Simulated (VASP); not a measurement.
A run of VASP 6.6.1 is set up as follows.

The input INCAR:

```
PREC = Accurate
ENCUT = 400
EDIFF = 1E-7
ISMEAR = 0
SIGMA = 0.01
LREAL = False
LASPH = True
NELM = 100
ALGO = Normal
ISIF = 2
LWAVE = False
LCHARG = False
GGA = PE
IVDW = 12
IBRION = 2
NSW = 120
EDIFFG = -0.03
ISYM = 0
```

File KPOINTS:

```
regular mesh
0
Gamma
  1 1 1
```

POSCAR

```
H2O
1.0
   11.9373188901      0.0000000000      0.0000000000
    0.0000000000     12.4373188901      0.0000000000
    0.0000000000      0.0000000000     12.9373188901
H O
2 1
Selective dynamics
Direct
    0.5294104654      0.5204123165      0.4471540069  F F F
    0.5015528375      0.4836879218      0.5582526744  T T T
    0.4690366970      0.5079602389      0.4945933187  T T T
```

Potentials or basis: VASP PAW PBE potentials, release 64 (H, O).

Run with:

```console
$ cat potpaw_PBE.64/H/POTCAR potpaw_PBE.64/O/POTCAR > POTCAR
$ mpirun -np 4 vasp_gam > vasp.out
```

Task: What does it give for the gap between the frontier levels?

Result: 6.21 eV.

Task: Predict the energy gained by relaxing.

Result: 3.8 meV/atom.

The path:
```csv
step,energy change (eV),largest force (eV/Å),pressure (GPa)
1,0.0000,0.9642,-0.04
2,0.0358,1.8312,-0.13
3,-0.0095,0.3766,-0.07
4,-0.0059,0.7927,-0.08
5,-0.0110,0.1190,-0.07
6,-0.0112,0.0820,-0.07
7,-0.0115,0.0412,-0.07
8,-0.0115,0.0429,-0.07
9,-0.0113,0.1532,-0.07
10,-0.0115,0.0158,-0.07
```

Caveat: the cutoff is under 1.25 times the usual one of these potentials, so pressure, stress and relaxed cells hold a basis-set (Pulay) error. As with any semilocal functional, this PBE gap is likely too small.

Time and hardware: the PBE+D3(BJ) relaxation behind this (3 atoms in its input) needed 4.3 min on 4 MPI ranks of Intel Xeon Platinum 8259CL (Skylake/Cascade Lake). The host was shared with other jobs.
